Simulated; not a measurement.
ZrO2 (Fm-3m): one-shot GW input and result

All numbers below come from G0W0@PBE, plasmon-pole screening, hard PAW set made for 700 eV-dev.

Input files:

```json
{
 "crystal": {"lattice": [[0.0, 2.535684917335, 2.535684917335], [2.535684917335, 0.0, 2.535684917335], [2.535684917335, 2.535684917335, 0.0]], "atoms": [{"symbol": "Zr", "position": [0, 0, 0]}, {"symbol": "O", "position": [0.25, 0.25, 0.25]}, {"symbol": "O", "position": [0.75, 0.75, 0.75]}]},
 "kpoints": {"mp_grid": {"grid": [6, 6, 6], "shift": [0, 0, 0]}},
 "hamiltonian": {"xc": "pbe", "pseudopotentials": {"kind": "paw", "paw": {"Zr": "pseudopotentials/Zr.paw", "O": "pseudopotentials/O.paw"}}},
 "scf": {"occupations": {"method": "fixed"}, "convergence": {"dr2_threshold": "1e-9 eV"}, "lower_state_search": "off"},
 "output": {"forces": false, "stress": false},
 "gw": {"n_empty_bands": 316, "ecut_chi": 180.0, "qp_bands": ["v1", "c1"], "qp_kpoints": [[0, 0, 0], [0, 0.5, 0.5], [0, 0, 0.5]], "ecutfock_ratio": 2},
 "basis": {"ecutwfc": 700}
}
```

The input is rewritten from the run's settings (development build, wave cutoff 700 eV).

Levels count from the highest filled Kohn-Sham level listed; ε_QP = ε_KS + Z(Σ − Vxc). VB is the top filled band, CB the lowest empty one.

| k | band | ε_KS (eV) | Σx − Vxc (eV) | Σc (eV) | Z | ε_QP (eV) |
| --- | --- | --- | --- | --- | --- | --- |
| Γ | VB | -0.54 | -5.04 | 4.17 | 0.79 | -1.22 |
| Γ | CB | 3.39 | 6.44 | -5.46 | 0.83 | 4.20 |
| L | VB | -1.65 | -5.40 | 4.38 | 0.79 | -2.45 |
| L | CB | 4.04 | 6.71 | -5.61 | 0.83 | 4.95 |
| X | VB | 0.00 | -4.89 | 4.14 | 0.79 | -0.59 |
| X | CB | 3.84 | 5.85 | -4.93 | 0.83 | 4.60 |

The gap (from X to Γ) opens from 3.39 eV to 4.79 eV.

Electronic (ion-clamped) dielectric constant on this mesh, from the head of the inverse dielectric matrix: 5.5.

Spin-orbit coupling is left out. Band sums or response are cut, so the gap isn't at its basis limit. The gap is read among the points solved; the crystal's band edges can lie elsewhere.
